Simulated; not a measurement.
# Which starts lead to the lowest Mg₂Cd₃S₂ cell?

These are results of DFT PBE, scalar-relativistic, plane waves, PAW, not measurements. The screen uses 420 eV, coarse Γ-centred meshes (up to 0.6 Å⁻¹ on the start cell), Gaussian smearing of 0.2 eV, tolerances of 0.08 eV/Å and 0.8 GPa and 16 steps at most, with the symmetry of each start kept. No spin polarisation. Energies are free energies per atom, good to about 0.1 eV/atom between metallic cells, end volumes are rough, and groups of ends are read at 0.1 Å.

The candidates are structure types from databases with the species swapped, cells proposed by chemical analogy and random cells on Wyckoff sites, with guessed sizes.

| # | made from | sites | V start (Å³/atom) |
| --- | --- | --- | --- |
| 1 | proposed by analogy (P-3m1) | Mg 2d; Cd 2d, 1a; S 2d | 22.9 |
| 2 | K2Sn2O3 cell (R-3m) | Mg 3a, 3b; Cd 9d; S 6c | 20.9 |
| 3 | proposed by analogy (I4/mmm) | Mg 4e; Cd 4e, 2a; S 4e | 21.1 |
| 4 | random sites (R-3m) | Mg 6c; Cd 6c, 3b; S 6c | 21.2 |
| 5 | random sites (P-6m2) | Mg 2i; Cd 1e, 2h; S 1c, 1b | 21.9 |
| 6 | random sites (P-3m1) | Mg 1b, 1a; Cd 3f; S 2d | 25.7 |
| 7 | random sites (Cmmm) | Mg 2c, 2a; Cd 4i, 2d; S 4e | 21.3 |
| 8 | random sites (P-3m1) | Mg 2d; Cd 3e; S 2c | 21.5 |
| 9 | Pd3Pb2Se2 cell (R-3m) | Mg 3a, 3b; Cd 9e; S 6c | 20.5 |
| 10 | random sites (P6/mmm) | Mg 2d; Cd 2e, 1a; S 2c | 26.3 |
| 11 | proposed by analogy (P3m1) | Mg 1b, 1a; Cd 1b, 1b, 1c; S 1c, 1a | 21.2 |
| 12 | random sites (P4/mmm) | Mg 2e; Cd 2f, 1b; S 2h | 26.1 |
| 13 | random sites (P4mm) | Mg 2c; Cd 1b, 1a, 1b; S 2c | 22.5 |
| 14 | random sites (P4/mmm) | Mg 1d, 1a; Cd 2e, 1c; S 2g | 25.0 |
| 15 | random sites (Immm) | Mg 4i; Cd 4g, 2b; S 4h | 24.3 |
| 16 | random sites (P6/mmm) | Mg 2d; Cd 2c, 1a; S 2e | 21.2 |
| 17 | proposed by analogy (R-3m) | Mg 3b, 3a; Cd 9d; S 6c | 20.8 |
| 18 | random sites (P-62m) | Mg 2d; Cd 3g; S 2c | 23.0 |
| 19 | random sites (P6/mmm) | Mg 1a, 1b; Cd 3f; S 2d | 23.6 |
| 20 | random sites (P6mm) | Mg 2b; Cd 2b, 1a; S 2b | 21.2 |
| 21 | random sites (P-3m1) | Mg 2d; Cd 2d, 1b; S 2c | 24.7 |
| 22 | random sites (P3m1) | Mg 1a, 1a; Cd 3d; S 1b, 1b | 21.2 |
| 23 | random sites (P-6m2) | Mg 2g; Cd 1e, 1b, 1c; S 2i | 21.7 |

Problem. What does the screen give?

Solution. The lowest end has space group I4/mmm (No. 139) and 22.9 Å³/atom; only candidate 3 reaches it. The lowest start before relaxing, candidate 11, ends close behind. 2 other ends lie within 0.1 eV/atom of it, so the top isn't resolved yet.

| # | E start (eV/atom) | E end (eV/atom) | end group | V end (Å³/atom) | finished | same end as |
| --- | --- | --- | --- | --- | --- | --- |
| 3 | 0.03 | 0.00 | I4/mmm | 22.9 | yes | - |
| 11 | 0.03 | 0.01 | P3m1 | 21.6 | yes | - |
| 1 | 0.22 | 0.05 | P-3m1 | 27.2 | yes | - |
| 4 | 3.54 | 0.14 | R-3m | 22.8 | stopped early | - |
| 21 | 0.85 | 0.30 | P-3m1 | 24.4 | stopped early | - |
| 23 | 0.72 | 0.34 | P-6m2 | 28.6 | yes | - |
| 15 | 3.08 | 0.52 | Immm | 32.7 | yes | - |
| 13 | 1.47 | 0.52 | P4mm | 29.3 | yes | - |
| 18 | 1.41 | 0.55 | P-62m | 34.3 | yes | - |
| 2 | 2.33 | 0.55 | R-3m | 22.3 | yes | - |
| 9 | 0.84 | 0.55 | R-3m | 22.3 | yes | 2 |
| 17 | 0.87 | 0.55 | R-3m | 22.2 | yes | 2 |
| 16 | 0.87 | 0.69 | P6/mmm | 25.1 | yes | - |
| 7 | 2.77 | 0.70 | Cmmm | 33.9 | yes | - |
| 5 | 6.40 | 0.71 | P-6m2 | 25.5 | stopped early | - |
| 22 | 2.40 | 0.72 | P-6m2 | 28.1 | yes | - |
| 12 | 0.77 | 0.73 | P4/mmm | 26.7 | yes | - |
| 14 | 1.59 | 0.73 | P4/mmm | 33.0 | yes | - |
| 8 | 1.33 | 0.80 | P-3m1 | 22.5 | yes | - |
| 20 | 1.25 | 0.82 | P6mm | 26.6 | yes | - |
| 19 | 1.03 | 0.86 | P6/mmm | 23.9 | yes | - |
| 6 | 1.26 | 0.87 | P-3m1 | 25.5 | yes | - |
| 10 | 1.02 | 0.93 | P6/mmm | 25.3 | yes | - |

Energies count from the lowest end; groups are read at 0.1 Å. Cells stopped early, at the step cap or the time limit, are upper bounds. Ends are matched loosely, so a merged end can be a slightly distorted copy, and ends listed apart can be strained forms of one structure.

The runs shown took about 16 CPU minutes on Intel(R) Xeon(R) 6975P-C (Granite Rapids), a shared host. Some candidate types were left out of the draw beforehand, so a known form may be missing.
